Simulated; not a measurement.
Computed with DFT PBE, scalar-relativistic, plane waves, PAW. Settings: cutoff 420 eV, Γ-centred meshes spaced at most about 0.3 Å⁻¹ (2π included), Gaussian smearing. No spin polarisation in the final relaxations.

All energies are static (0 K, no zero-point motion).

Compare these two cells of LiAlH4, each relaxed at this level.

1.

```
CELL_PARAMETERS angstrom
5.11740 0.00000 0.00000
-2.53627 4.52417 0.00000
-0.04626 -0.09226 8.87790
ATOMIC_POSITIONS crystal
Li 0.31904 0.64864 0.05688
Li 0.68290 0.35319 0.55460
Al 0.34890 0.68228 0.42757
Al 0.65067 0.31756 0.92730
H 0.24233 0.57347 0.25537
H 0.98941 0.37507 0.95500
H 0.41173 0.02515 0.01656
H 0.62897 0.60199 0.99012
H 0.64137 0.65016 0.47008
H 0.43464 0.02643 0.44560
H 0.07980 0.47600 0.54089
H 0.57024 0.27006 0.74876
```

2.

```
CELL_PARAMETERS angstrom
5.57657 0.00000 0.00000
-2.78828 4.82945 0.00000
0.00000 0.00000 9.13071
ATOMIC_POSITIONS crystal
Li 0.66667 0.33333 0.05372
Li 0.33333 0.66667 0.55372
Al 0.66667 0.33333 0.42820
Al 0.33333 0.66667 0.92820
H 0.66667 0.33333 0.25093
H 0.49129 0.98258 0.98717
H 0.49129 0.50871 0.98717
H 0.01742 0.50871 0.98717
H 0.98258 0.49129 0.48717
H 0.50871 0.49129 0.48717
H 0.50871 0.01742 0.48717
H 0.33333 0.66667 0.75092
```

Question: Which form is favoured at zero pressure, and by what margin per atom?

Answer: Cell 1 is lower, by 7 meV/atom. Cell 1 has space group P1 (No. 1), 17.1 Å³/atom and a gap of 5.68 eV on its mesh; cell 2 has space group P6_3mc (No. 186), 20.5 Å³/atom and a gap of 5.89 eV. The denser one is the lower, and pressure would at first widen the difference. In cell 1, Li on its first site is surrounded by 4 H at 1.81–1.82 Å; Al on its first site is surrounded by 4 H at 1.62–1.63 Å; H on its first site has 1 Al at 1.62 Å and 1 Li at 1.81 Å; 9 more sites not described. In cell 2, around Li lie 4 H at 1.80 Å; Al has 4 H at 1.62 Å; around H on a site of symmetry 3m lie 1 Al at 1.62 Å and 1 Li at 1.80 Å; 1 more site not described. Both come from invented guesses. The part of the Crystallography Open Database at hand lists LiAlH4 in space group No. 14, which no cell shown has.

Kohn–Sham gaps at this level usually fall short of measured ones. With hydrogen, zero-point motion can shift such differences by 10 meV/atom or more. Cells relaxed within their symmetry can be saddle points. The P1 cell of LiAlH4 came from shaking the P6_3mc one.

Timing: of two of the runs behind this (PBE cell relaxation; inputs of 12 atoms), the shorter took 5.6 s of wall time and the longer 2 min, on 4 threads of Arm Neoverse V2. Launch command: `dft run input.yaml --threads 4 --pin off --max-ram 8192MiB --backend cpu --events-out ev --progress --plain --runs-dir out`. The hosts were shared, and the program was a development build.
